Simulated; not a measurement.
**What DFT gives for LuP**

```
P Lu
1.0
     0.00000    2.78470    2.78470
     2.78470    0.00000    2.78470
     2.78470    2.78470    0.00000
P Lu
1 1
Direct
  0.50000 0.50000 0.50000
  0.00000 0.00000 0.00000
```

Method: PBE, spin-orbit coupling; PAW, plane waves to 420 eV, 10×10×10 Γ-centred mesh, fermi-dirac occupations (width 0.1 eV), atoms fixed.

The state carries no moments; the state need not be the lowest.

**Question.** Give the Bader charges.

**Answer.** Bader charges in e: Lu +1.73, P -1.73. In the mean Lu gives up most and P takes most.

**Question.** Is the cell too large or too small?

**Answer.** The pressure is -2.3 GPa (compression positive), so with the atoms held at these fractions the cell would first shrink.

**Question.** Is it stable against the elements?

**Answer.** -1.57 eV an atom against the elements' usual phases (free molecules for gases, crystals otherwise, with no correction for O₂ or N₂), so it is bound against them; other compounds may still compete. Relaxing would lower it.

**Question.** What happens at the Fermi level?

**Answer.** It is a metal, with about 0.21 states/eV a cell as the mean within 0.25 eV of the Fermi level, mostly P p (49 %) and Lu d (47 %).

Origin: a known structure type with other elements, at an estimated volume, so it need not be a known compound.

Run time: the run behind this (2 atoms in its input) took 13 s on 2 threads (processor not recorded). The program was a development build.
